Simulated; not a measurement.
The cell is an ordered 8-atom cell of Y3BN4 on the wurtzite lattice (Cm) (no longer in that coordination); cell and atoms were relaxed with r2SCAN. It is monoclinic, Cm (No. 8); a = 12.072 Å, b = 3.968 Å, c = 6.827 Å, β = 122.2° in the conventional setting, 17.29 Å³ an atom. Around B lie 2 N at 1.34–1.36 Å; around Y lie 4 N at 2.09–2.41 Å; around N lie 1 B at 1.36 Å and 3 Y at 2.41–2.53 Å; around N lie 1 B at 1.34 Å and 2 Y at 2.34 Å; around Y lie 4 N at 2.14–2.34 Å; around Y lie 4 N at 2.11–2.53 Å; around N lie 4 Y at 2.21–2.29 Å; around N lie 3 Y at 2.09–2.14 Å.

```
CELL_PARAMETERS angstrom
6.21325 -1.98416 -0.69176
6.21325 1.98416 -0.69176
-3.29813 0.00000 5.97720
ATOMIC_POSITIONS crystal
B 0.94148 0.94148 0.40384
Y 0.33965 0.33965 0.00023
N 0.82431 0.82431 0.18412
N 0.03610 0.03610 0.63974
Y 0.52352 0.52352 0.80716
Y 0.73570 0.73570 0.43689
N 0.31079 0.31079 0.64210
N 0.53845 0.53845 0.13592
```

4 runs of a PAW code on this cell differ in the functional (and in the settings that go with it). Levels are in eV from each run's valence top; v1 is the last filled band, c1 the first empty one.

Run A, mean stress +1.2 GPa (compression positive):

| point | v4 | v3 | v2 | v1 | c1 | c2 |
| --- | --- | --- | --- | --- | --- | --- |
| Γ | -1.16 | -0.96 | -0.89 | -0.17 | 1.68 | 2.61 |
| C | -1.39 | -1.17 | -1.00 | -0.33 | 2.25 | 2.80 |
| Y₂ | -1.40 | -1.23 | -0.65 | -0.31 | 2.75 | 2.89 |
| M₂ | -1.29 | -1.13 | -0.62 | -0.14 | 2.47 | 2.98 |

Run B, mean stress -0.8 GPa (compression positive):

| point | v4 | v3 | v2 | v1 | c1 | c2 |
| --- | --- | --- | --- | --- | --- | --- |
| Γ | -1.40 | -1.14 | -1.07 | -0.18 | 3.23 | 4.27 |
| C | -1.62 | -1.34 | -1.19 | -0.48 | 3.87 | 4.50 |
| Y₂ | -1.61 | -1.46 | -0.83 | -0.33 | 4.42 | 4.51 |
| M₂ | -1.53 | -1.32 | -0.78 | -0.17 | 4.17 | 4.60 |

Run C, mean stress -0.8 GPa (compression positive):

| point | v4 | v3 | v2 | v1 | c1 | c2 |
| --- | --- | --- | --- | --- | --- | --- |
| Γ | -1.38 | -1.13 | -1.07 | -0.17 | 2.54 | 3.55 |
| C | -1.60 | -1.31 | -1.18 | -0.47 | 3.16 | 3.77 |
| Y₂ | -1.59 | -1.44 | -0.82 | -0.33 | 3.70 | 3.80 |
| M₂ | -1.51 | -1.30 | -0.78 | -0.17 | 3.44 | 3.89 |

Run D, mean stress 0.0 GPa (compression positive):

| point | v4 | v3 | v2 | v1 | c1 | c2 |
| --- | --- | --- | --- | --- | --- | --- |
| Γ | -1.21 | -0.98 | -0.93 | -0.17 | 1.99 | 2.91 |
| C | -1.42 | -1.21 | -1.03 | -0.36 | 2.54 | 3.11 |
| Y₂ | -1.45 | -1.27 | -0.67 | -0.32 | 3.06 | 3.21 |
| M₂ | -1.34 | -1.16 | -0.65 | -0.15 | 2.81 | 3.33 |

Question: Match the runs to PBE, r2SCAN, HSE06, PBE0.

Answer: A is PBE, B is PBE0, C is HSE06, D is r2SCAN. In order of the gap: PBE 1.68, r2SCAN 1.99, HSE06 2.54, PBE0 3.23 eV. The stress vanishes for r2SCAN, which relaxed the cell.

The calculation is spin-unpolarised, and the structure need not be a phase that has been made.

Spin-orbit coupling is left out.

The stress of a hybrid is loosely converged in these runs.

The meshes of the hybrids are coarse, so their gaps aren't converged to the digits shown.

Wall-clock times with 8 atoms in the input: PBE band structure, 19 s; r2SCAN single point, 35 s; r2SCAN relaxation, 1.8 min; PBE relaxation, 2.2 min; HSE06 single point, 2.6 min; PBE0 single point, 2.7 min. They ran on 4 threads of Arm Neoverse V2. Launch command: `dft run input.yaml --threads 4 --pin off --max-ram 6451MiB --backend cpu --events-out ev --progress --plain --runs-dir out`. The times give a sense of scale, and aren't a controlled comparison. The hosts were shared, and the program was a development build.
